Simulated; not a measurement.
Level of theory: DFT PBE, scalar-relativistic, plane waves, PAW. All cells share a 420 eV cutoff and Γ-centred k meshes spaced at most about 0.3 Å⁻¹ (about 0.25 or finer for metals, 2π included). No spin polarisation.

All energies are static (0 K, no zero-point motion).

Two forms of CsNa4Mg3 were relaxed alike.

A.

```
Cs Na Mg
1.0
    -4.16813    4.16813    4.16813
     4.16813   -4.16813    4.16813
     4.16813    4.16813   -4.16813
Cs Na Mg
1 4 3
Direct
  0.00000 0.00000 0.00000
  0.50000 0.50000 0.50000
  0.00000 0.00000 0.50000
  0.00000 0.50000 0.00000
  0.50000 0.00000 0.00000
  0.00000 0.50000 0.50000
  0.50000 0.00000 0.50000
  0.50000 0.50000 0.00000
```

B.

```
Cs Na Mg
1.0
     4.48143    0.00000    0.00000
     2.19462    5.46134    0.00000
     2.20493    1.62127   12.99662
Cs Na Mg
1 4 3
Direct
  0.50000 0.00000 0.00000
  0.70043 0.35605 0.23917
  0.03694 0.24766 0.67724
  0.29957 0.64395 0.76083
  0.96306 0.75234 0.32276
  0.22306 0.12568 0.42811
  0.50000 0.50000 0.50000
  0.77694 0.87432 0.57189
```

Task: Which would you expect to be lower, and how large is the difference?

Result: B is lower, by 120 meV/atom. A has space group Im-3m (No. 229), 36.2 Å³/atom and no gap on its mesh; B has space group P-1 (No. 2), 39.8 Å³/atom and no gap. Counting all near atoms (those within 1.25 times the shortest distance at each site; a plus sign parts nearer from farther groups; a slash parts the counts of unlike sites), A has Cs 8+6, Na 8+6, Mg 8+6 and B has Cs 12, Na 6/9, Mg 11/12. The lower one is the more open, so pressure narrows the difference. Even the lower one lies +0.10 eV/atom against the reference forms of the elements (uncorrected), so neither is stable at this level. In A, Cs is surrounded by 8 Na at 3.61 Å and 6 Mg at 4.17 Å; Na is surrounded by 2 Cs at 3.61 Å, 6 Mg at 3.61 Å and 6 Na at 4.17 Å; Mg has 8 Na at 3.61 Å, 2 Cs at 4.17 Å and 4 Mg at 4.17 Å. In B, Cs has 6 Na at 4.41–4.50 Å, 2 Cs at 4.48 Å and 4 Na at 4.83 Å; Na on its first site has 3 Na at 3.34–3.40 Å, 3 Mg at 3.45–3.60 Å, 3 Cs at 4.41–4.50 Å and 2 Na at 4.48 Å; Mg on a site of symmetry 1 is surrounded by 5 Mg at 3.13–3.43 Å and 6 Na at 3.41–3.53 Å; 2 more sites not described. Origin: A, invented; B, invented, then shaken at random and relaxed again.

Cells relaxed within their symmetry can be saddle points.
